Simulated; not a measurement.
An input and the part of its output that reports the observables at the nuclei.

The cell is a COD entry, its atoms then relaxed with PBE in this cell.

```yaml
crystal:
  lattice:
    - [2.795, -4.465, 0.0]
    - [2.795, 4.465, 0.0]
    - [0.0, 0.0, 6.98]
  atoms:
    - { symbol: Na, position: [0.8115224781, 0.1884775219, 0.25] }
    - { symbol: Na, position: [0.1884775219, 0.8115224781, 0.75] }
    - { symbol: Na, position: [0.5, 0.5, 0.0] }
    - { symbol: Na, position: [0.5, 0.5, 0.5] }
    - { symbol: S, position: [0.1495432849, 0.8504567151, 0.25] }
    - { symbol: S, position: [0.8504567151, 0.1495432849, 0.75] }
    - { symbol: O, position: [0.8327594589, 0.7313065753, 0.25] }
    - { symbol: O, position: [0.1672405411, 0.2686934247, 0.75] }
    - { symbol: O, position: [0.7313065753, 0.8327594589, 0.75] }
    - { symbol: O, position: [0.2686934247, 0.1672405411, 0.25] }
    - { symbol: O, position: [0.2456080796, 0.7543919204, 0.0763721698] }
    - { symbol: O, position: [0.7543919204, 0.2456080796, 0.5763721698] }
    - { symbol: O, position: [0.7543919204, 0.2456080796, 0.9236278302] }
    - { symbol: O, position: [0.2456080796, 0.7543919204, 0.4236278302] }
kpoints:
  mp_grid: { grid: [5, 5, 4] }
scf:
  occupations: { method: fermi_dirac, width: 0.02 }
hamiltonian:
  xc: r2scan
  pseudopotentials: { kind: paw }
output:
  forces: true
  stress: true
  populations: true
  efg:
    quadrupole_moments_barn: { Na: 0.104, S: -0.0694, O: -0.02558 }
    contact_densities: true
  write_density: true
  write_potential: true
  elf: true
  volumetric_format: npy
```

```sh
dft run input.yaml --threads 1 --pin off --max-ram 2560MiB --backend cpu --events-out ev --progress --plain --runs-dir out
```

Of the output, the block on the nuclei alone is shown; the set-up, the SCF iterations, energies, forces and stress are cut. One atom of each set with nearly equal values is shown.

```
--- PAW observables at the nuclei: V_zz in 10²¹ V/m², potentials from the cell's mean, atoms counted from 1 ---
  atom   1  Na V_zz =    -1.330936   η = 0.6625   by run symmetry: allowed   C_q = -3.3469 MHz
            electrostatic potential = -977.809067 V   contact ρ = 5892.319893 e/Å³
  atom   3  Na V_zz =    -0.309037   η = 0.0423   by run symmetry: allowed   C_q = -0.7771 MHz
            electrostatic potential = -978.437384 V   contact ρ = 5892.463905 e/Å³
  atom   5  S  V_zz =    -0.515128   η = 0.4818   by run symmetry: allowed   C_q = +0.8644 MHz
            electrostatic potential = -1622.765584 V   contact ρ = 19725.275513 e/Å³
  atom   7  O  V_zz =   +13.971845   η = 0.0789   by run symmetry: allowed   C_q = -8.6419 MHz
            electrostatic potential = -618.972233 V   contact ρ = 2152.547376 e/Å³
  atom  11  O  V_zz =   +13.878990   η = 0.0277   by run symmetry: allowed   C_q = -8.5845 MHz
            electrostatic potential = -619.169062 V   contact ρ = 2152.652944 e/Å³
```

The run took 60 s of wall time (60 s of CPU time) and 0.89 GiB at its peak, on 1 thread of Arm Neoverse V1 (aarch64; 28 cores open to the job, memory cap 2.5 GiB, no GPU), a shared host with a load of 0.9 a core.

The largest force is 0.7 eV/Å, so the atoms aren't at the calculated equilibrium and relaxing them would move these values.
